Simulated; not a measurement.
PbTe in the wurtzite structure (it has left that coordination) at its r2SCAN geometry, run at 2 levels of theory. Note: simulated data, non-magnetic, for a generated structure that need not be the stable one.

The LDA input:
```yaml
crystal:
  lattice:
    - [5.4984073724, 0.0, 0.0]
    - [-2.7492036862, 4.7617604648, 0.0]
    - [0.0, 0.0, 6.5753564412]
  atoms:
    - { symbol: Pb, position: [0.3333333333, 0.6666666667, -0.0620409686] }
    - { symbol: Pb, position: [0.6666666667, 0.3333333333, 0.4379590314] }
    - { symbol: Te, position: [0.3333333333, 0.6666666667, 0.4370409686] }
    - { symbol: Te, position: [0.6666666667, 0.3333333333, 0.9370409686] }
kpoints:
  mp_grid: { grid: [6, 6, 4] }
  band_path:
    path:
      - [0.0, 0.0, 0.0]
      - [0.5, 0.0, 0.0]
      - [0.3333333333, 0.3333333333, 0.0]
      - [0.0, 0.0, 0.5]
      - [0.5, 0.0, 0.5]
      - [0.3333333333, 0.3333333333, 0.5]
    npoints: 1
hamiltonian:
  xc: lda
scf:
  occupations: { method: fixed }
  n_extra_bands: 5
output:
  forces: true
  stress: true
  eigenvalues: true
  write_density: true
  write_potential: true
  elf: true
  volumetric_format: npy
```

Main results, then, where recorded, the levels near the gap in eV from the Fermi energy (columns number the bands from 0), one row a point of the path (Γ, M, K, A, L, H):
```
Crystal: 4 atoms, lattice volume = 172.157 Å³
Symmetry: 12 space group operations
Space group: P63mc (ITA 186)
```
```
Basis set: ecut = 420 eV, 3363 PW (Γ)
k-points: 21 of 144 (time reversal used)
SCF 1 converged in 7 iterations: F = -36859.819952 eV  dr2 = 7.38e-9
Free energy (F): -36859.819952 eV
Fermi energy:    5.583633 eV
--- Stress (GPa, compression-positive) ---
       -2.105898       0.000000       0.000000
        0.000000      -2.105898       0.000000
        0.000000       0.000000      -2.243634
  P = ⅓ Tr σ = -2.1518 GPa (-21.518 kbar)
```
```tsv
band_25	band_26	band_27	band_28	band_29	band_30	band_31	band_32
-2.628	-2.628	-1.359	-1.326	-1.326	1.264	1.264	2.845
-3.225	-2.440	-1.964	-1.753	-0.410	2.257	3.364	3.385
-2.865	-2.865	-2.136	-0.370	-0.370	2.182	2.182	3.659
-2.031	-2.031	-2.031	-1.177	-1.177	1.766	1.766	1.766
-2.586	-1.392	-1.392	-0.596	-0.596	1.194	1.194	2.653
-3.054	-0.750	-0.750	0.000	0.000	1.041	1.041	1.708
```

The LDA gap is direct at H: 1.04 eV.

r2SCAN. Against the first input these blocks differ (the band path and keys that only write files left aside):
```yaml
hamiltonian:
  xc: r2scan
```

```
Basis set: ecut = 500 eV, 4325 PW (Γ)
k-points: 21 of 144 (time reversal used)
SCF 1 converged in 7 iterations: F = -37832.871434 eV  dr2 = 7.47e-9
Free energy (F): -37832.871434 eV
Fermi energy:    5.777485 eV
--- Stress (GPa, compression-positive) ---
       -0.002021       0.000000       0.000000
        0.000000      -0.002021       0.000000
        0.000000       0.000000      -0.009400
  P = ⅓ Tr σ = -0.0045 GPa (-0.045 kbar)
```
```tsv
band_25	band_26	band_27	band_28	band_29	band_30	band_31	band_32
-2.779	-2.779	-1.490	-1.485	-1.485	1.487	1.487	3.097
-3.388	-2.571	-1.998	-1.907	-0.435	2.595	3.702	3.711
-3.003	-3.003	-2.291	-0.398	-0.398	2.530	2.530	3.951
-2.178	-2.178	-2.178	-1.217	-1.217	1.986	1.986	1.986
-2.740	-1.458	-1.458	-0.630	-0.630	1.502	1.502	2.947
-3.210	-0.884	-0.884	0.000	0.000	1.384	1.384	2.002
```

r2SCAN gives a direct gap of 1.38 eV at H. The mean stress is close to zero (0.00 GPa).

Totals of different functionals can't be compared.

Spin-orbit coupling is left out; in compounds of Pb, Bi, Tl or Hg it can lower a gap by up to about 1 eV, split its edges or invert the bands.

Run times: 5 timed runs behind this (inputs of 4 atoms) needed 8.4 s to 1.8 min of wall time each (median 18 s), on 2 threads of Arm Neoverse V1. Among them: LDA single point, 8.4 s; r2SCAN single point, 17 s; r2SCAN relaxation, 45 s. Launch command: `dft run input.yaml --threads 2 --pin off --max-ram 2211MiB --backend cpu --events-out ev --progress --plain --runs-dir out`. The times give a sense of scale, and aren't a controlled comparison. The hosts were shared with other jobs. The program was a development build.
